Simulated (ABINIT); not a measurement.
# TiP: phonons with PBEsol

The system is TiP.

```
Ti P
1.0
     0.00000    2.77530    2.77530
     2.77530    0.00000    2.77530
     2.77530    2.77530    0.00000
Ti P
1 1
Direct
  0.50000 0.50000 0.50000
  0.25000 0.25000 0.25000
```

The cell was built by a generator and needn't be a form met in nature.

```json
{"Program": "ABINIT 10.8.3 (patched build)", "Task": "phonons", "Functional": "PBEsol", "Potentials or basis": "unnamed-code PAW PBE default generated set, frozen core", "Cutoff": "419 eV", "k mesh": "4 × 4 × 4, with 4 shifts", "Occupations": "fermi-dirac, width 0.05 eV", "Spin": "no spin polarisation", "Stop of the response cycle (tolvrs)": "1e-09", "Acoustic sum rule (asr)": "1", "Fine-grid cutoff": "838.111 eV"}
```

```json
{"Pressure": "-2.8 GPa", "Highest phonon frequency at Γ, LO-TO splitting left out": "349 cm⁻¹"}
```

Phonon frequencies in cm⁻¹ (negative: imaginary):
| q point | frequencies |
| --- | --- |
| (0.000, 0.000, 0.000) | 0 0 0 349 349 349 |

Wall time 4.7 min on 1 thread of Intel(R) Xeon(R) 6975P-C (Granite Rapids) (shared host), peak memory 0.65 GiB.

Caveat: the mesh is coarse for a metal's response; the PAW data sets were made with another functional, which shifts forces and pressure a little; the atomic spheres overlap.
